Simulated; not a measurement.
Level of theory: DFT PBE, scalar-relativistic, plane waves, PAW, and for the lanthanide a 4f-in-core norm-conserving potential. Settings: cutoff 660 eV, Γ-centred meshes spaced at most about 0.3 Å⁻¹, and about 0.25 Å⁻¹ or finer for metals (2π included), Gaussian smearing. Collinear spin in cells that started with moments and kept them past the coarse steps, no spin elsewhere.

All energies are static (0 K, no zero-point motion).

Compare these two cells of PrWCl2, each relaxed at this level.

A. (site moments W 2.2 μB)

```
CELL_PARAMETERS angstrom
4.52418 0.00000 0.00000
0.00000 4.52418 0.00000
0.00000 0.00000 4.22561
ATOMIC_POSITIONS crystal
Pr 0.00000 0.00000 0.00000
W 0.50000 0.50000 0.00000
Cl 0.50000 0.00000 0.50000
Cl 0.00000 0.50000 0.50000
```

B. (no spin)

```
CELL_PARAMETERS angstrom
4.69773 0.00000 0.00000
-2.34886 4.06835 0.00000
0.00000 0.00000 5.51016
ATOMIC_POSITIONS crystal
Pr 0.00000 0.00000 0.00000
W 0.00000 0.00000 0.50000
Cl 0.33333 0.66667 0.50000
Cl 0.66667 0.33333 0.50000
```

Question: Which would you expect to be lower, and how large is the difference?

Answer: A is lower, by 0.40 eV/atom. A has space group P4/mmm (No. 123), 21.6 Å³/atom and no gap on its mesh; B has space group P6/mmm (No. 191), 26.3 Å³/atom and no gap. Counting Cl atoms around Pr and W (those within 1.25 times the shortest such distance or 1.15 times the sum of covalent radii, 1.27 where that leaves under three; the shortest distance is added where it exceeds 1.18 times the sum of covalent radii), A has Pr 8, W 8 and B has Pr 12 from 3.9 Å, W 6. Their magnetic states differ too, which can make part of the margin. The denser one is the lower, and pressure would at first widen the difference. Even the lower one lies +0.21 eV/atom against the reference forms of the elements (uncorrected), so neither is stable at this level. Both come from invented guesses. A third cell relaxed alike, in P4/mmm, lies 172 meV/atom below the lower of the two.

Spin–orbit coupling, which can matter for W, is left out. In P6/mmm an odd number of valence electrons (the lanthanide is held trivalent, its 4f shell in the core) allows no gap without spin; another valence of the lanthanide, a larger cell or a magnetic state could open one. A magnetic state wasn't ruled out in cells without spin, among them P6/mmm. The magnetic state reached may not be the lowest. Cells relaxed within their symmetry can be saddle points. Some candidate types were left out of the draw beforehand, so a known form may be missing.

The lanthanide is trivalent by construction, without f bands, f moments or other valences.

Run times: 3 of the runs behind this (PBE cell relaxation; inputs of 4 atoms) needed 4.5 to 15 min of wall time each, on one thread of Intel Xeon at 2.5 GHz (Skylake/Cascade Lake). Launch command: `dft run input.yaml --threads 1 --pin off --max-ram 2560MiB --backend cpu --events-out ev --progress --plain --runs-dir out`. The hosts were shared, so the times are rough. The program was a development build.
